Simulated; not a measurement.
**AgF: a single-point run**

Wanted: a converged single-point run for AgF, and a check of what comes out. The structure is shown as the input types it.

Program: an electronic-structure code. Level of theory: density functional or hybrid calculation with the settings of its input, plane waves (as first typed). These are calculated values, not measurements.

1 further run of the same task is left out (it didn't finish).

### Step 1. Starting point

The structure is cubic, space group Fm-3m (No. 225). Conventional cell: a = 4.920 Å, b = 4.920 Å, c = 4.920 Å, α = 90.00°, β = 90.00°, γ = 90.00°. Ag (site symmetry m-3m) is surrounded by 6 F at 2.46 Å. F (site symmetry m-3m) is surrounded by 6 Ag at 2.46 Å.

As a file:

```
Ag F
1.0
     0.00000    2.45989    2.45989
     2.45989    0.00000    2.45989
     2.45989    2.45989    0.00000
Ag F
1 1
Direct
  0.00000 0.00000 0.00000
  0.50000 0.50000 0.50000
```

### Step 2. Input and run

input.yaml

```yaml
crystal:
  lattice:
    - [0.0, 2.4598884627, 2.4598884627]
    - [2.4598884627, 0.0, 2.4598884627]
    - [2.4598884627, 2.4598884627, 0.0]
  atoms:
    - { symbol: Ag, position: [0.0, 0.0, 0.0] }
    - { symbol: F, position: [0.5, 0.5, 0.5] }
kpoints:
  mp_grid: { grid: [6, 6, 6] }
hamiltonian:
  xc: r2scan
scf:
  occupations: { method: fermi_dirac, width: 0.02 }
  n_extra_bands: 4
  max_iter: 91
output:
  forces: true
  stress: true
  eigenvalues: true
basis:
  ecutwfc: 160
```

The run is started by

```console
$ dft run input.yaml --threads 4 --pin off --max-ram 3686MiB --backend cpu --events-out ev --progress --plain --runs-dir out
```

Q: Will this input give a usable result? If not, why, and what should change?

The program finished normally, with warnings (cutoff below recommended). Its log warns: «basis.ecutwfc = 160 eV is below the records' recommended 500 eV ...»

In the input, basis.ecutwfc is 160. The cutoff lies far under what these potentials need. The potentials' recommended cutoff is 500 eV.

The test: delete basis.ecutwfc (the default then holds).

Run times: of two timed runs behind this (inputs of 2 atoms), the shorter took 0.97 s of wall time and the longer 1.7 s, on 4 threads (processor not recorded). Among them: r2SCAN single point, 1.7 s. The program was a development build.
